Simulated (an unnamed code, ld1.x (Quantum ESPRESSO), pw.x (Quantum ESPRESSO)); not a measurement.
# Mn: does the PAW potential hold in the solid?

manganese (Mn), PAW, made with ld1.x (Quantum ESPRESSO) 7.5 (PBEsol, scalar-relativistic). Core [Ar], reference 3d5 4s2 4p0. Waves: 4s (bound): rcut 1.80, rcutus 2.30 bohr; 4s channel at 3.1 Ry: rcut 1.80, rcutus 2.30 bohr; 4p (bound, empty): rcut 2.60, rcutus 2.85 bohr; 4p channel at 2.85 Ry: rcut 2.60, rcutus 2.85 bohr; 3d (bound): rcut 1.50, rcutus 1.95 bohr; 3d channel at 0.6 Ry: rcut 1.50, rcutus 1.95 bohr. Local part: all-electron potential smoothed inside 1.65 bohr (lloc = -1). Core correction: none. Augmentation charge: BESSEL, radius 1.20 bohr.

Atomic tests: cutoffs needed: 30 Ry and 45 Ry (the cutoffs (Ry, on a coarse ladder) from which the occupation-weighted sum of valence levels, in a spherical-Bessel basis at the reference potential, stays within 10 and 1 mRy of its value at 400 Ry); ghost test: no extra level below or beside the all-electron valence levels (s, p, d, f tested) (spherical-Bessel basis up to 400 Ry, 20 bohr box); configuration tests: 1 of 7 tests not solved or not reliable.

Crystal test: diamond Mn in pw.x 7.5, no spin, 9³ k-points, Fermi–Dirac smearing 0.01 Ry, cutoffs 55/440 Ry. The reference is all-electron LAPW (unnamed code) with the same functional, mesh and smearing; V0 and B0 come from Birch–Murnaghan fits to the pressures at five volumes. Errors are pseudo minus all-electron; Δ is the rms difference of the E(V) curves that follow from these fits, minima aligned, over ±6 % about the mean V0. Mesh and smearing are coarse, so the numbers serve the comparison and aren't converged zero-temperature values; the lattice is a test structure that the element need not adopt. Spin polarisation and strong correlation are left out, which matters for this element.

All-electron: a0 = 4.884 Å (V0 = 14.56 Å³/atom), B0 = 159.8 GPa.

Problem. How far does the potential miss the all-electron equation of state?

Solution. mean pressure error (GPa): +0.15; a0 (Å): 4.886; a0 error (%): +0.04; B0 error (%): -1.6; Δ (meV/atom): 0.6. The largest radius (2.85 bohr) exceeds half the bond length (1.99 bohr), so the spheres overlap, which is one possible source of error among others. Atomic configuration tests: 1 of 7 tests not solved or not reliable.

```
V (Å³/atom)  P all-electron (GPa)  P pseudo (GPa)
     13.762                 10.13           10.10
     14.124                  5.18            5.31
     14.486                  0.82            1.02
     14.848                 -3.01           -2.80
     15.210                 -6.38           -6.15
```

Problem. At the middle volume, how do free energy and pressure move when the wave cutoff is lowered (ecutrho held at 440 Ry)?

Solution.

| cutoff (Ry) | shift of F (meV/atom) | shift of P (GPa) |
| --- | --- | --- |
| 25 | +343.2 | +7.62 |
| 33 | +234.8 | -2.18 |
| 44 | +14.9 | -1.84 |

The run at the middle volume (35 k-points, 22 iterations) took about 29 s on one core of a shared host (Neoverse-V2, 96 threads, 742 GiB, load 55).
